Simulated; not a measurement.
Structure types of BAs were relaxed at one common pressure (all-electron LAPW under PBE, scalar-relativistic, no spin polarisation, zero temperature). They take these volumes:

```json
{"type": "rocksalt", "space group": "Fm-3m", "V (Å³/atom)": "10.55"}
{"type": "CsCl", "space group": "Pm-3m", "V (Å³/atom)": "10.61"}
{"type": "zincblende", "space group": "F-43m", "V (Å³/atom)": "11.95"}
{"type": "wurtzite", "space group": "P6_3mc", "V (Å³/atom)": "11.94"}
{"type": "NiAs", "space group": "P6_3/mmc", "V (Å³/atom)": "10.70"}
```

Problem. At about which pressure, and is the densest type also the lowest in enthalpy?

Solution. 27 GPa. The densest is rocksalt, and it is 646 meV/atom above zincblende: its gain in pV doesn't pay for its higher energy here.

Cost: 5 timed runs behind this (inputs of 2 to 4 atoms) took 18 to 54 s of wall time each (median 30 s), on one thread of Intel Xeon Platinum 8488C (Sapphire Rapids). The hosts were shared, and the program was a development build.
